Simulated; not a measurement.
# LaP: a single-point run

The task is a single-point run on LaP. The structure is shown as the input types it. The cell is built on a prototype (CsCl type) and needn't be the phase found in nature.

Method: density functional or hybrid calculation with the settings of its input, plane waves (as first typed).

4 further runs of the same task are left out: 1 for a known fault of the program, 3 that didn't finish.

## Step 1: Starting point

The structure is cubic, space group Pm-3m (No. 221). Conventional cell: a = 3.650 Å, b = 3.650 Å, c = 3.650 Å, α = 90.00°, β = 90.00°, γ = 90.00°. La (site symmetry m-3m) is surrounded by 8 P at 3.16 Å. P (site symmetry m-3m) is surrounded by 8 La at 3.16 Å.

Structure file:

```xyz
2
Lattice="3.6497 0.0000 0.0000 0.0000 3.6497 0.0000 0.0000 0.0000 3.6497" Properties=species:S:1:pos:R:3 pbc="T T T"
La    0.0000    0.0000    0.0000
P     1.8248    1.8248    1.8248
```

## Step 2: The calculation

The input, input.yaml:

```yaml
crystal:
  lattice:
    - [3.6496601442, 0.0, 0.0]
    - [0.0, 3.6496601442, 0.0]
    - [0.0, 0.0, 3.6496601442]
  atoms:
    - { symbol: La, position: [0.0, 0.0, 0.0] }
    - { symbol: P, position: [0.5, 0.5, 0.5] }
kpoints:
  mp_grid: { grid: [6, 6, 6] }
hamiltonian:
  xc: pbesol
scf:
  occupations: { method: fermi_dirac, width: 0.02 }
  n_extra_bands: 4
  max_iter: 79
output:
  forces: true
  stress: true
  eigenvalues: true
basis:
  ecutwfc: 160
```

On the command line:

```bash
$ dft run input.yaml --threads 4 --pin off --max-ram 3686MiB --backend cpu --events-out ev --progress --plain --runs-dir out
```

What happens when this is run?

The run converged and reported no error, with warnings (cutoff below recommended). Its log warns: «basis.ecutwfc = 160 eV is below the records' recommended 420 eV ...»

Look at the input: basis.ecutwfc is 160. The basis cutoff is far too low: the plane waves can't represent the orbitals near the cores. The potentials' recommended cutoff is 420 eV.

To check: delete basis.ecutwfc (the default then holds).

Of two timed runs behind this (inputs of 2 atoms), the shorter needed 0.34 s of wall time and the longer 0.6 s, on 4 threads of Arm Neoverse V1. Of these: PBEsol single point, 0.6 s. The hosts were shared, so the times are rough. The program was a development build.
